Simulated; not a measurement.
# Be2C (antifluorite) under strain

Antifluorite Be2C, relaxed with r2SCAN in a plane-wave code. Space group Fm-3m (No. 225), cubic; conventional cell a = 4.321 Å, 6.72 Å³ an atom. Around C lie 8 Be at 1.87 Å; around Be lie 4 C at 1.87 Å.

The axes x, y and z are those of this cell:
```yaml
crystal:
  lattice:
    - [0.00000, 2.16049, 2.16049]
    - [2.16049, 0.00000, 2.16049]
    - [2.16049, 2.16049, 0.00000]
  atoms:
    - { symbol: C, position: [0.00000, 0.00000, 0.00000] }
    - { symbol: Be, position: [0.25000, 0.25000, 0.25000] }
    - { symbol: Be, position: [0.75000, 0.75000, 0.75000] }
```

Unstrained: With PBE the valence top lies at Γ and the conduction bottom at X, 1.173 eV higher; the smallest vertical gap, at Γ, is 4.147 eV. With r2SCAN the valence top lies at Γ and the conduction bottom at X, 1.531 eV higher; the smallest vertical gap, at Γ, is 4.648 eV. With HSE06 the valence top lies at Γ and the conduction bottom at X, 1.912 eV higher; the smallest vertical gap, at Γ, is 5.144 eV. Meshes: PBE 10×10×10, r2SCAN 10×10×10, HSE06 8×8×8. Strains are changes of length per length, and xy shears are angles. After each strain the atoms were relaxed again with r2SCAN in this cell and within any symmetry left, so distortions that break it or need a larger cell weren't tested; points keep the names that they have in the unstrained zone. Spin-unpolarised throughout; all numbers are computed.

Changes of the least gap in eV (an overlap counts as a negative gap):
```csv
strain,volume change (%),space group,PBE,r2SCAN,HSE06,"energy rise, r2SCAN (meV/atom)"
uniaxial -4.0 % along x,-4.0,I4/mmm,-0.584,-0.601,-0.591,21.4
"xy shear, engineering strain (angle) +2.5 %",0.0,Immm,-0.062,-0.064,-0.051,2.8
uniaxial +3.0 % along z,+3.0,I4/mmm,-0.228,-0.238,-0.241,11.0
uniaxial -1.5 % along [111],-1.5,R-3m,-0.031,-0.030,-0.019,2.4
isotropic +2.5 % on every length,+7.7,Fm-3m,-0.035,-0.040,-0.053,23.0
```

Uniaxial -4.0 % along x, other directions held. HSE06: the gap goes from 1.912 to 1.321 eV (-0.591 eV); the X points, equivalent before, split by 603 meV, and the conduction bottom lies at those like (0, 1/2, 1/2); with r2SCAN the top three valence levels at Γ, degenerate before, become 1+2 from the top over 336 meV. Stress change with r2SCAN, compression positive: xx +26.21, yy +0.68, zz +0.68 GPa.

Xy shear, engineering strain (angle) +2.5 %. HSE06: the gap goes from 1.912 to 1.861 eV (-0.051 eV); the X points, equivalent before, split by 24 meV, and the conduction bottom lies at those like (1/2, 1/2, 0); with r2SCAN the top three valence levels at Γ, degenerate before, become 1+1+1 from the top over 79 meV. Stress change with r2SCAN, compression positive: xx +0.23, yy +0.23, zz +0.10, xy -5.28 GPa.

Uniaxial +3.0 % along z, other directions held. HSE06: the gap goes from 1.912 to 1.671 eV (-0.241 eV); with r2SCAN the top three valence levels at Γ, degenerate before, become 2+1 from the top over 262 meV. Stress change with r2SCAN, compression positive: xx -0.03, yy -0.03, zz -17.19 GPa.

Uniaxial -1.5 % along [111], other directions held. HSE06: the gap goes from 1.912 to 1.893 eV (-0.019 eV); with r2SCAN the top three valence levels at Γ, degenerate before, become 1+2 from the top over 52 meV. Stress change with r2SCAN, compression positive: xx +3.28, yy +3.28, zz +3.28, xy +2.28, xz +2.28, yz +2.28 GPa.

Isotropic +2.5 % on every length. HSE06: the gap goes from 1.912 to 1.859 eV (-0.053 eV). Stress change with r2SCAN, compression positive: xx -13.47, yy -13.47, zz -13.47 GPa. For HSE06, dE_g/d ln V = -0.7 eV over this step.

The meshes of the hybrids are coarse, so their gaps aren't converged to the digits shown.

The splittings at Γ are without spin-orbit coupling, which regroups them where it is of like size.

Wall-clock times with 3 atoms in the input: PBE single point (6 runs), 0.44 to 0.91 s each; r2SCAN single point (6 runs), 0.8 to 1.6 s each; HSE06 single point (6 runs), 14 to 19 s each. They ran on 4 threads of Arm Neoverse V1. Launch command: `dft run input.yaml --threads 4 --pin off --max-ram 4608MiB --backend cpu --events-out ev --progress --plain --runs-dir out`. Each time covers all that its run computed. The hosts were shared with other jobs. The program was a development build.
